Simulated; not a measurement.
## CaC2: the volume at rest

CaC2 in the CaC2 structure, starting from this typed cell of 16.27 Å³ an atom.

```
CELL_PARAMETERS angstrom
-1.95000 1.95000 3.21000
1.95000 -1.95000 3.21000
1.95000 1.95000 -3.21000
ATOMIC_POSITIONS crystal
Ca 0.00000 0.00000 0.00000
C 0.40218 0.40218 0.00000
C 0.59782 0.59782 0.00000
```

DFT; k mesh 6×6×6; fixed occupations; no spin. Cell and atoms are relaxed to zero stress with the symmetry kept and no dispersion correction.

Caveats: coarse k mesh.

What volume results under PBE, and how much do the potentials matter?


```tsv
functional	potentials	cutoff (eV)	volume (Å³/atom)	change (%)
PBE	all-electron PAW datasets (no frozen core)	860	16.12	-0.9
PBE	unnamed code hand-made PAW	820	16.12	-0.9
PBE	PseudoDojo norm-conserving	1116	16.12	-1.0
PBE	norm-conserving	1116	16.12	-1.0
```
